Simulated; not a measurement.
Trial structure of PtBr₂, not yet relaxed:

This is a two-dimensional sheet: the third axis spans vacuum and isn't periodic.

```cif
data_structure
_symmetry_space_group_name_H-M 'P 1'
_symmetry_Int_Tables_number 1
_cell_length_a 6.0751
_cell_length_b 6.0751
_cell_length_c 14.0000
_cell_angle_alpha 90.000
_cell_angle_beta 90.000
_cell_angle_gamma 120.000
_cell_volume 447.48
loop_
_atom_site_label
_atom_site_type_symbol
_atom_site_fract_x
_atom_site_fract_y
_atom_site_fract_z
_atom_site_occupancy
Pt1 Pt 0.00000 0.00000 0.50000 1
Br1 Br 0.33333 0.66667 0.50000 1
Br2 Br 0.66667 0.33333 0.50000 1
```

All numbers below come from an electronic-structure code, DFT PBE, scalar-relativistic, plane waves, PAW. Settings: cutoff 420 eV, Γ-centred mesh 3×3×1 on the computed 3-atom cell, Gaussian smearing of 0.10 eV; collinear spin from starting moments 1.0 0.0 0.0 μB.

The zero of energy is the elements' standard structures at the same level; no fitted shifts are applied. The references include crystalline Br.

Task: What does a single point on this coarse mesh give?

Result: The largest force is 0.00 eV/Å (symmetry fixes the atoms), and the energy is +1.56 eV/atom against the elements. The shortest distance is 3.51 Å.

Task: Is it a good guess?

Result: A rough one: relaxing gains about 0.86 eV/atom (the start's value is from the coarse mesh, so the gain is rough) in 12 ionic steps and ends at +0.70 eV/atom on the finer mesh. The symmetry stays p6/mmm (No. 80). The area per atom shrinks by 35.5 %, from 10.7 to 6.9 Å². The shortest distance goes from 3.51 Å (Pt–Br and Br–Br) to 2.82 Å (Pt–Br and Br–Br). In-plane cell: a = 4.879 Å, b = 4.879 Å, γ = 120.0°, thickness 0.00 Å between the outermost nuclei. Pt at height 0.00 Å has 6 Br at 2.82 Å; Br at height 0.00 Å has 3 Pt at 2.82 Å and 3 Br at 2.82 Å.

The last run used a 12×12×1 mesh for its 3-atom cell and Gaussian smearing of 0.10 eV. These runs have no spin–orbit coupling, which can matter for Pt. The cell is a metal run without spin; a magnetic state may lie lower. The reference form of Br is held partly by dispersion forces, which this level lacks. The relaxation can't lower the symmetry of the start, and the grade says only how near the guess is to its own end. A structure relaxed within its symmetry needn't be a true minimum.

Wall time of the runs with 3 atoms in the input, where recorded: PBE single point, 23 s; PBE cell relaxation (3 runs), 16 s to 1.9 min each. They ran on one thread of Arm Neoverse V1. Launch command: `dft run input.yaml --threads 1 --pin off --max-ram 2048MiB --backend cpu --events-out ev --progress --plain --runs-dir out`. This isn't a like-for-like benchmark. The hosts were shared, and the program was a development build.
